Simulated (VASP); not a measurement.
# Mo (Im-3m) in VASP: a series of runs, part 2 of 2

VASP 6.6.1. The steps go on from the part before.

**4. Vibrations by finite differences, PBE**

This run uses another cell than the first one, of 14.71 Å³/atom, 0.944 times its volume.

File INCAR:

```
  ALGO = Fast
  EDIFF = 1E-8
  ENCUT = 520
  GGA = PE
  IBRION = 6
  ISIF = 3
  ISMEAR = 0
  LASPH = True
  LCHARG = False
  LREAL = False
  LWAVE = False
  NBANDS = 13
  NELM = 100
  NFREE = 2
  NSW = 1
  POTIM = 0.015
  PREC = Accurate
  SIGMA = 0.1
```

File KPOINTS:

```
k-points
0
Gamma
  26 26 26
```

File POSCAR:

```
Mo                                      
1.0
   -1.5435012722      1.5435012722      1.5435012722
    1.5435012722     -1.5435012722      1.5435012722
    1.5435012722      1.5435012722     -1.5435012722
  Mo            
     1
Direct
     0.0000000000000000    0.0000000000000000    0.0000000000000000
```

Potentials or basis: VASP PAW PBE potentials, release 64 (Mo_sv).

The run is started by

```
$ cat potpaw_PBE.64/Mo_sv/POTCAR > POTCAR
$ mpirun -np 1 vasp_std > vasp.out
```

OUTCAR:

```text
EDIFF = 1E-8
   ENCUT = 520
   GGA = PE
   IBRION = 6
   ISIF = 3
   ISMEAR = 0
   LASPH = True
   LREAL = False
   NELM = 100
   NFREE = 2
   NSW = 1
   POTIM = 0.015
   PREC = Accurate

 ion  position               nearest neighbor table
   1  0.000  0.000  0.000-

  LATTYP: Found a body centered cubic cell.
 ALAT       =     3.0870025444

  Lattice vectors:

 A1 = (  -1.5435012722,   1.5435012722,   1.5435012722)
 A2 = (   1.5435012722,  -1.5435012722,   1.5435012722)
 A3 = (   1.5435012722,   1.5435012722,  -1.5435012722)

Analysis of symmetry for initial positions (statically):
=====================================================================
 Subroutine PRICEL returns:
 Original cell was already a primitive cell.

 Routine SETGRP: Setting up the symmetry group for a
 body centered cubic supercell.

 Subroutine GETGRP returns: Found 48 space group operations
 (whereof 48 operations were pure point group operations)
 out of a pool of 48 trial point group operations.

The static configuration has the point symmetry O_h .

Analysis of symmetry for dynamics (positions and initial velocities):
=====================================================================
 Subroutine PRICEL returns:
 Original cell was already a primitive cell.

 Routine SETGRP: Setting up the symmetry group for a
 body centered cubic supercell.

 Subroutine GETGRP returns: Found 48 space group operations
 (whereof 48 operations were pure point group operations)
 out of a pool of 48 trial point group operations.

The dynamic configuration has the point symmetry O_h .

 Subroutine INISYM returns: Found 48 space group operations
 (whereof 48 operations are pure point group operations),
 and found     1 'primitive' translations

----------------------------------------------------------------------------------------

                                     Primitive cell

  volume of cell :      14.7089

  direct lattice vectors                    reciprocal lattice vectors
    -1.543501272  1.543501272  1.543501272     0.000000000  0.323938832  0.323938832
     1.543501272 -1.543501272  1.543501272     0.323938832  0.000000000  0.323938832
     1.543501272  1.543501272 -1.543501272     0.323938832  0.323938832  0.000000000

  length of vectors
     2.673422625  2.673422625  2.673422625     0.458118690  0.458118690  0.458118690

  position of ions in fractional coordinates (direct lattice)
     0.000000000  0.000000000  0.000000000

  ion indices of the primitive-cell ions
   primitive index   ion index
                 1           1

----------------------------------------------------------------------------------------

 KPOINTS: k-points

[... 222 lines left out ...]

--------------------------------------- Ionic step       13  -------------------------------------------

 number of electron      13.9999997 magnetization

------------------------ aborting loop because EDIFF is reached ----------------------------------------
[... 65 lines left out ...]
--------------------------------------- Ionic step       15  -------------------------------------------

 number of electron      13.9999998 magnetization

 Free energy of the ion-electron system (eV)
  ---------------------------------------------------
  ext. energy  EPLUGINS =         0.00000000
  ---------------------------------------------------
  free energy    TOTEN  =       -10.86534397 eV

  energy without entropy =      -10.86273140  energy(sigma->0) =      -10.86403768

 E-fermi :  13.6031     XC(G=0): -13.7368

 val. band max:       13.5969358760   @ k =  -0.3077   0.3462   0.2308
 cond. band min:      13.6078886301   @ k =  -0.3846   0.3846   0.0385
 fundamental gap:      0.0109527541
 Fermi energy:        13.6030660738

 k-point     1 :       0.0000    0.0000    0.0000
  band No.  band energies     occupation
      1     -47.6977      2.00000
      2     -20.8086      2.00000
      3     -20.8086      2.00000
      4     -20.8086      2.00000
      5       6.1739      2.00000
      6      12.1124      2.00000
      7      12.1124      2.00000
      8      12.1124      2.00000
      9      15.3704      0.00000
     10      15.3704      0.00000
     11      28.5140      0.00000
     12      28.5140      0.00000
     13      28.5140      0.00000
[... 354 lines left out ...]
  band No.  band energies     occupation
      1     -47.3889      2.00000
      2     -22.3562      2.00000
      3     -21.3031      2.00000
      4     -20.8347      2.00000
      5       8.1204      2.00000
      6      10.0700      2.00000
      7      14.0952      0.00000
      8      15.4440      0.00000
      9      16.0782      0.00000
     10      17.9742      0.00000
     11      26.3482      0.00000
     12      27.2665      0.00000
     13      33.0526      0.00000

 [... further k-points ...]
[... 5 lines left out ...]
  --------------------------------------------------------------------------------------
  -------------------------------------------------------------------------------------
  Total        2.0199778      2.0199778      2.0199778      0.0000000     -0.0000000      0.0000000
  in kB      220.0271152    220.0271152    220.0271152      0.0000000     -0.0000000      0.0000000
  external PRESSURE =     220.0271152 kB  Pullay stress =       0.0000000 kB
[... 16 lines left out ...]
  FREE ENERGIE OF THE ION-ELECTRON SYSTEM (eV)
  ---------------------------------------------------
  free  energy   TOTEN  =       -10.8653439705 eV

  energy  without entropy=      -10.8627313985  energy(sigma->0) =      -10.86403768

 INTERNAL STRAIN TENSORS FROM STRAINED CELLS
 ============================================

 INTERNAL STRAIN TENSOR FOR ION    1 for displacements in x,y,z  (eV/Angst):
          X           Y           Z          XY          YZ          ZX
  --------------------------------------------------------------------------------
  x    -0.00000     0.00000     0.00000     0.00000     0.00000     0.00000
  y     0.00000    -0.00000     0.00000     0.00000     0.00000     0.00000
  z    -0.00000    -0.00000    -0.00000     0.00000     0.00000    -0.00000

 INTERNAL STRAIN TENSORS FROM DISPLACED ATOMS
 ============================================

 INTERNAL STRAIN TENSOR FOR ION    1 for displacements in x,y,z  (eV/Angst):
          X           Y           Z          XY          YZ          ZX
  --------------------------------------------------------------------------------
  x     0.00000     0.00000     0.00000     0.00000     0.00000     0.00000
  y     0.00000     0.00000     0.00000     0.00000     0.00000     0.00000
  z     0.00000     0.00000     0.00000     0.00000     0.00000     0.00000

 Eigenvectors and eigenvalues of the dynamical matrix
 ----------------------------------------------------

   1 f/i=    0.000000 THz     0.000000 2PiTHz    0.000000 cm-1     0.000000 meV
             X         Y         Z           dx          dy          dz
      0.000000  0.000000  0.000000     0.000000    1.000000    0.000000

   2 f/i=    0.000000 THz     0.000000 2PiTHz    0.000000 cm-1     0.000000 meV
             X         Y         Z           dx          dy          dz
      0.000000  0.000000  0.000000     1.000000    0.000000    0.000000

   3 f/i=    0.000000 THz     0.000000 2PiTHz    0.000000 cm-1     0.000000 meV
             X         Y         Z           dx          dy          dz
      0.000000  0.000000  0.000000     0.000000    0.000000    1.000000

--------------------------------------------------------------------------------------------------------

 ELASTIC MODULI CONTR FROM IONIC RELAXATION (kBar)
 Direction    XX          YY          ZZ          XY          YZ          ZX
 --------------------------------------------------------------------------------
 XX           0.0000      0.0000      0.0000      0.0000      0.0000      0.0000
 YY           0.0000      0.0000      0.0000      0.0000      0.0000      0.0000
 ZZ           0.0000      0.0000      0.0000      0.0000      0.0000      0.0000
 XY           0.0000      0.0000      0.0000      0.0000      0.0000      0.0000
 YZ           0.0000      0.0000      0.0000      0.0000      0.0000      0.0000
 ZX           0.0000      0.0000      0.0000      0.0000      0.0000      0.0000
 --------------------------------------------------------------------------------

 TOTAL ELASTIC MODULI (kBar)
 Direction    XX          YY          ZZ          XY          YZ          ZX
 --------------------------------------------------------------------------------
 XX        5662.4443   2037.2496   2037.2496     -0.0000     -0.0000     -0.0000
 YY        2037.2496   5662.4443   2037.2496     -0.0000      0.0000      0.0000
 ZZ        2037.2496   2037.2496   5662.4443      0.0000     -0.0000     -0.0000
 XY          -0.0000     -0.0000      0.0000   1272.7779      0.0000      0.0000
 YZ          -0.0000      0.0000     -0.0000      0.0000   1272.7779      0.0000
 ZX          -0.0000      0.0000     -0.0000      0.0000      0.0000   1272.7779
 --------------------------------------------------------------------------------
```

Wall time 44 min (1 thread of Intel Xeon Platinum 8488C (Sapphire Rapids), shared host); peak memory 1.5 GiB.

What came out:

```yaml
Elastic_constants_C11_C12_C44: 588, 226, 127 GPa
Voigt_bulk_modulus: 347 GPa
```

Elastic tensor in Voigt notation (GPa, in the Cartesian axes of the cell as first typed):
```
588 226 226   0   0   0
226 588 226   0   0   0
226 226 588   0   0   0
  0   0   0 127   0   0
  0   0   0   0 127   0
  0   0   0   0   0 127
```

Clamped-ion elastic tensor (GPa):
```
588 226 226   0   0   0
226 588 226   0   0   0
226 226 588   0   0   0
  0   0   0 127   0   0
  0   0   0   0 127   0
  0   0   0   0   0 127
```

On the elastic constants: the cell is under a pressure of 22.0 GPa, the mean of the first three numbers on OUTCAR's first "in kB" line. That line isn't among those quoted here. With IBRION = 6, VASP's tables follow a convention in which the nine constants of the upper-left block (C11, C12, …, C33) lack the cell's pressure, while stability, moduli and sound speeds follow from the slopes of stress against strain, which include it. So 22.0 GPa was added to those nine, and the others, such as C44, are unchanged. That makes C11 588 GPa in place of 566, and the Voigt bulk modulus 347 GPa in place of 325. The table in the OUTCAR excerpt is as VASP printed it.
